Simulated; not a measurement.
LiPb: computed properties

Theory: DFT PBE, scalar-relativistic, plane waves, PAW.

Plane waves to 420 eV, a k mesh through Γ of 18×18×12 on the computed 2-atom cell and Gaussian smearing (0.10 eV); no spin polarisation.

The structure is relaxed at this level of theory with its symmetry kept, and needn't be the ground state of this composition.

```cif
data_structure
_symmetry_space_group_name_H-M 'P-6m2'
_symmetry_Int_Tables_number 187
_cell_length_a 3.4490
_cell_length_b 3.4490
_cell_length_c 4.6703
_cell_angle_alpha 90.000
_cell_angle_beta 90.000
_cell_angle_gamma 120.000
_cell_volume 48.11
loop_
_atom_site_label
_atom_site_type_symbol
_atom_site_symmetry_multiplicity
_atom_site_Wyckoff_symbol
_atom_site_fract_x
_atom_site_fract_y
_atom_site_fract_z
_atom_site_occupancy
Li1 Li 1 a 0.00000 0.00000 0.00000 1
Pb1 Pb 1 d 0.33333 0.66667 0.50000 1
```

(1) Formation energy from the elements' standard states (uncorrected)?

(2) Kohn–Sham band gap?

(3) Density of states at the Fermi level?

(4) Orbital (Löwdin) character within 0.5 eV of the Fermi level?

(5) Bader charge by site (e)?

Spin-orbit coupling is left out, which matters for the bands of heavy elements.

Results:

(1) -0.218 eV/atom.

(2) none (metal).

(3) 0.7 states/eV per cell.

(4) Pb 6p 83 %, unprojected 6 %.

(5) Li (1 in the cell) 0.84, Pb (1 in the cell) -0.84.

The cell was found from a structure generator's guess, not taken from experiment. Löwdin shares on free-atom orbitals overweight diffuse shells.

Wall times with 2 atoms in the input, where recorded: PBE single point, 55 s; PBE cell relaxation, 59 s. They ran on one thread of Arm Neoverse V1. Launch command: `dft run input.yaml --threads 1 --pin off --max-ram 2048MiB --backend cpu --events-out ev --progress --plain --runs-dir out`. The times give a sense of scale, and aren't a controlled comparison. The hosts were shared, and the program was a development build.
